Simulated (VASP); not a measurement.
# Settings for PbTe: self-consistent run

PbTe, Fm-3m (no. 225), 2 atoms in the cell. R2SCAN; PAW potentials Pb_d, Te (PBE set). VASP 6.6.1.

Wanted: energy within 0.2 meV/atom; levels at the zone centre within 0.003 eV.

What the run is for: comparing ways to start.

Levels at the zone centre: counted from the valence top at that point.

POSCAR:
```
TePb
1.0
    0.0000000000      3.2310000000      3.2310000000
    3.2310000000      0.0000000000      3.2310000000
    3.2310000000      3.2310000000      0.0000000000
Pb Te
1 1
Direct
    0.0000000000      0.0000000000      0.0000000000
    0.5000000000      0.5000000000      0.5000000000
```

## How the run starts

| How the run starts | Energy less reference (meV/atom) | Levels at the zone centre, largest deviation (eV) |
|---|---|---|
| from scratch: 22 SCF iterations | 0.00 | 0.0000 |
| PBE orbitals (WAVECAR): 11 + 9 SCF iterations (time of both runs) | 0.00 | 0.0002 |
| PBE density (CHGCAR): 11 + 20 SCF iterations (time of both runs) | 0.00 | 0.0001 |
| loose PBE orbitals: 9 + 9 SCF iterations (time of both runs) | 0.00 | 0.0002 |

Chosen: PBE orbitals (WAVECAR): 11 + 9 SCF iterations (time of both runs); it ran faster than the first row here, though the host's load varied.

## All choices together

| Input | Energy less reference (meV/atom) | Levels at the zone centre, largest deviation (eV) | Time (s) |
|---|---|---|---|
| chosen settings | 0.00 | 0.0002 | 44 |
| reference settings throughout | 0.00 | 0.0000 | 70 |

The tolerance is met.

Values of the reference run: Levels at the zone centre: 0, 0, 5.849 eV from the valence top at Gamma.

## The input

INCAR.step1:
```
ISMEAR = 0
SIGMA = 0.03
LWAVE = True
LCHARG = True
ISIF = 2
PREC = Accurate
LASPH = True
LREAL = False
ALGO = Normal
EDIFF = 1E-5
NELM = 120
GGA_COMPAT = False
ENCUT = 440
EFERMI = MIDGAP
GGA = PE
```

INCAR.step2:
```
METAGGA = R2SCAN
ISMEAR = 0
SIGMA = 0.03
LWAVE = False
LCHARG = False
ISIF = 2
PREC = Accurate
LASPH = True
LREAL = False
ALGO = Normal
EDIFF = 1E-6
NELM = 120
GGA_COMPAT = False
ENCUT = 440
EFERMI = MIDGAP
LMIXTAU = True
ISTART = 1
```

KPOINTS:
```
k-points
0
Gamma
  7 7 7
```

Commands (each step's output is kept before the next begins):
```
cat potpaw_PBE.64/Pb_d/POTCAR potpaw_PBE.64/Te/POTCAR > POTCAR
cp INCAR.step1 INCAR
mpirun -np 1 vasp_std > vasp.out
cp INCAR.step2 INCAR
mpirun -np 1 vasp_std > vasp.out
```

The chosen input took VASP 6.6.1 44 s on 1 core (AMD EPYC 7R13 (Zen 3)), a shared host.
